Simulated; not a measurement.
# A series in volume scale on SbRh

Periodic Kohn-Sham DFT of a crystal at fixed atoms, scaled to volume_scale times the given cell; pressure positive in compression, energy less spherical unpolarised free atoms, largest_vzz the field gradient of largest size among the nuclei. The results are calculated, by an electronic-structure code.

The cell before it is scaled or strained (space group F-43m, No. 216):
```
CELL_PARAMETERS angstrom
0.00000 2.95220 2.95220
2.95220 0.00000 2.95220
2.95220 2.95220 0.00000
ATOMIC_POSITIONS crystal
Rh 0.00000 0.00000 0.00000
Sb 0.25000 0.25000 0.25000
```

Settings of every row: method all-electron LAPW; functional PBE; relativity scalar; k mesh 11x11x11; filling fermi-dirac; smearing width 0.08 eV; basis error target 0.25 meV/atom; nucleus gaussian.

Atom start moment: 0 on all atoms.

Limits: no spin-orbit coupling on heavy atoms; the cell comes from a prototype or a list of computed structures and needn't be the stable phase.

| row | volume scale | V (Å³/atom) | pressure (GPa) | energy less free atoms (eV/atom) |
| --- | --- | --- | --- | --- |
| 1 | 0.9405 | 24.199 | 6.36 | -5.6721 |
| 2 | 0.98 | 25.215 | ? | ? |
| 3 | 1 | 25.73 | 0.012 | -5.7008 |
| 4 | 1.02 | 26.244 | -1.666 | -5.6981 |
| 5 | 1.06 | 27.274 | -4.476 | -5.678 |

Question: what pressure and energy less free atoms should row 2 give?

Worked fit of pressure. Take u = (V_r/V)^(2/3) − 1 with V_r = 25.987 Å³ an atom, which is twice the finite (Eulerian) strain; such expansions in the strain, on which the Birch-Murnaghan equation of state is built, carry the rest volume and the bulk modulus. The shown rows have u = 0.04867, 0.00665, -0.00654, -0.03171. Least squares give pressure = −0.8526 + 127.634 × u + 422.32 × u² GPa; a straight line predicts inner rows, each left out in turn, worse (root mean square 0.43 against 0.0064 GPa). The rows lie off it by 0.000, -0.003, 0.003, -0.001. The pressure vanishes at u = 0.0065, or V = 25.73 Å³ an atom, and there the bulk modulus at fixed shape and fractions is B = −V dP/dV = (2/3)(1 + u) dP/du = 89.4 GPa. The withheld row has u = 0.02031, so the fit gives −0.8526 + 127.634 × (0.02031) + 422.32 × (0.02031)² = 1.914 GPa.

The calculation gave 1.902 GPa. The fit lies 0.012 GPa (0.11 % of the column's range) above it; its largest miss of a shown row is 0.003 GPa.

Worked fit of energy less free atoms. Take u = (V_r/V)^(2/3) − 1 with V_r = 25.987 Å³ an atom, which is twice the finite (Eulerian) strain; such expansions in the strain, on which the Birch-Murnaghan equation of state is built, carry the rest volume and the bulk modulus. The shown rows have u = 0.04867, 0.00665, -0.00654, -0.03171. Least squares give energy less free atoms = −5.70013 − 0.1958 × u + 15.855 × u² eV/atom; a straight line predicts inner rows, each left out in turn, worse (root mean square 0.016 against 0.00015 eV/atom). The rows lie off it by 0.0000, -0.0001, 0.0001, 0.0000. Its lowest point lies at u = 0.0062, or V = 25.75 Å³ an atom, and the curvature there gives the bulk modulus at fixed shape and fractions, B = (4/9)(1 + u)² E″(u)/V = 88.8 GPa. The withheld row has u = 0.02031, so the fit gives −5.70013 − 0.1958 × (0.02031) + 15.855 × (0.02031)² = -5.6976 eV/atom.

The calculation gave -5.6978 eV/atom. The fit lies 0.0002 eV/atom (0.7 % of the column's range) above it; its largest miss of a shown row is 0.0001 eV/atom.

Time and hardware: 5 timed runs behind this (inputs of 2 atoms) took 16 to 24 s of wall time each (median 18 s), on one thread (processor not recorded). Launch command: `dft run input.yaml --threads 1 --pin off --max-ram 2048MiB --backend cpu --events-out ev --progress --plain --runs-dir out`. The program was a development build.
